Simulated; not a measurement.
## Cr$_{3}$As$_{2}$ (P-6m2) at 2 levels of theory

One geometry, relaxed with PBE; plane waves with PAW potentials, scalar-relativistic. Collinear spin, ending at 0.0 μB a primitive cell. Gaps are the least over mesh and band path; pressure is positive in compression.

```
Cr As
1.0
     4.07881    0.00000    0.00000
    -2.03940    3.53235    0.00000
     0.00000    0.00000    4.97956
Cr As
3 2
Direct
  0.66667 0.33333 0.03625
  0.33333 0.66667 0.30355
  0.66667 0.33333 0.57090
  0.33333 0.66667 0.80355
  0.00000 0.00000 0.30356
```

```
level  cutoff (eV)   k mesh  gap (eV)  pressure (GPa)  largest moment (μB)
  PBE          420  12×12×6         0             0.0                 1.68
```

**Question.** What comes out on the same cell with r2SCAN?

**Answer.**
```csv
level,cutoff (eV),k mesh,gap (eV),pressure (GPa),largest moment (μB)
r2SCAN,500,12×12×6,0,3.9,2.52
```

The state reached may not be the lowest one.

It was reached by relaxing an invented guess, and it needn't be the stable form of this composition.

Time and hardware: 4 of the runs behind this (inputs of 5 atoms) took 4.2 to 13 min of wall time each, on one thread of Arm Neoverse V1. The hosts were shared with other jobs. The program was a development build.
